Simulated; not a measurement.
Level of theory: DFT PBE, scalar-relativistic, plane waves, PAW. All cells share a 420 eV cutoff and Γ-centred k meshes spaced about 0.3 Å⁻¹ or finer (0.25 for metals, 2π included). No spin polarisation.

Structures of InGaSe, relaxed with PBE:

A.

```cif
data_structure
_symmetry_space_group_name_H-M 'P4/nmm:1'
_symmetry_Int_Tables_number 129
_cell_length_a 4.2028
_cell_length_b 4.2028
_cell_length_c 8.5872
_cell_angle_alpha 90.000
_cell_angle_beta 90.000
_cell_angle_gamma 90.000
_cell_volume 151.68
loop_
_atom_site_label
_atom_site_type_symbol
_atom_site_symmetry_multiplicity
_atom_site_Wyckoff_symbol
_atom_site_fract_x
_atom_site_fract_y
_atom_site_fract_z
_atom_site_occupancy
In1 In 2 c 0.50000 0.00000 0.32492 1
Ga1 Ga 2 c 0.00000 0.50000 0.01802 1
Se1 Se 2 c 0.00000 0.50000 0.32146 1
```

B.

```cif
data_structure
_symmetry_space_group_name_H-M 'P6_3mc'
_symmetry_Int_Tables_number 186
_cell_length_a 3.9687
_cell_length_b 3.9687
_cell_length_c 11.1721
_cell_angle_alpha 90.000
_cell_angle_beta 90.000
_cell_angle_gamma 120.000
_cell_volume 152.39
loop_
_atom_site_label
_atom_site_type_symbol
_atom_site_symmetry_multiplicity
_atom_site_Wyckoff_symbol
_atom_site_fract_x
_atom_site_fract_y
_atom_site_fract_z
_atom_site_occupancy
In1 In 2 a 0.00000 0.00000 0.76119 1
Ga1 Ga 2 b 0.66667 0.33333 0.57305 1
Se1 Se 2 b 0.66667 0.33333 0.94077 1
```

C.

```cif
data_structure
_symmetry_space_group_name_H-M 'P3m1'
_symmetry_Int_Tables_number 156
_cell_length_a 4.0576
_cell_length_b 4.0576
_cell_length_c 5.3536
_cell_angle_alpha 90.000
_cell_angle_beta 90.000
_cell_angle_gamma 120.000
_cell_volume 76.33
loop_
_atom_site_label
_atom_site_type_symbol
_atom_site_symmetry_multiplicity
_atom_site_Wyckoff_symbol
_atom_site_fract_x
_atom_site_fract_y
_atom_site_fract_z
_atom_site_occupancy
In1 In 1 b 0.33333 0.66667 0.33996 1
Ga1 Ga 1 a 0.00000 0.00000 0.96726 1
Se1 Se 1 c 0.66667 0.33333 0.69278 1
```

With PBE the energies per atom relative to A are: B −47 meV, C −58 meV.

Question: What do the differences become with r2SCAN (500 eV) at these PBE geometries?

Answer: The order stays C < B < A.

```json
{"cell": "A", "group": "P4/nmm", "coarse PBE screen (meV/atom, to 10)": "0", "PBE, fine mesh (meV/atom)": "0", "r2SCAN at the PBE cell (meV/atom)": "0", "r2SCAN pressure (GPa)": "-1.9", "gap PBE (eV)": "0.00", "gap r2SCAN (eV)": "0.00"}
{"cell": "B", "group": "P6_3mc", "coarse PBE screen (meV/atom, to 10)": "-60", "PBE, fine mesh (meV/atom)": "-47", "r2SCAN at the PBE cell (meV/atom)": "-37", "r2SCAN pressure (GPa)": "-1.5", "gap PBE (eV)": "0.00", "gap r2SCAN (eV)": "0.00"}
{"cell": "C", "group": "P3m1", "coarse PBE screen (meV/atom, to 10)": "-10", "PBE, fine mesh (meV/atom)": "-58", "r2SCAN at the PBE cell (meV/atom)": "-51", "r2SCAN pressure (GPa)": "-1.6", "gap PBE (eV)": "0.00", "gap r2SCAN (eV)": "0.00"}
```

Energies count from A, gaps are read on the mesh, and pressure is positive in compression.

For metals, differences of a few meV/atom aren't resolved. With atoms moved at random, C ended within 5 meV/atom of its own energy, in a cell of lower symmetry. Other cells relaxed within their symmetry can be saddle points.

Wall-clock times, where recorded: r2SCAN single point (3 runs, 3 to 6 atoms), 35 to 60 s each on one thread; PBE cell relaxation (3 runs, 3 to 6 atoms), 94 s to 4.5 min each on one thread; PBE phonon run, 4.3 min on 3 threads. They ran on Intel Xeon Platinum 8375C (Ice Lake). Launch command of the longest: `dft run input.yaml --threads 1 --pin off --max-ram 2560MiB --backend cpu --events-out ev --progress --plain --runs-dir out`. The times give a sense of scale, and aren't a controlled comparison. The hosts were shared, and the program was a development build.
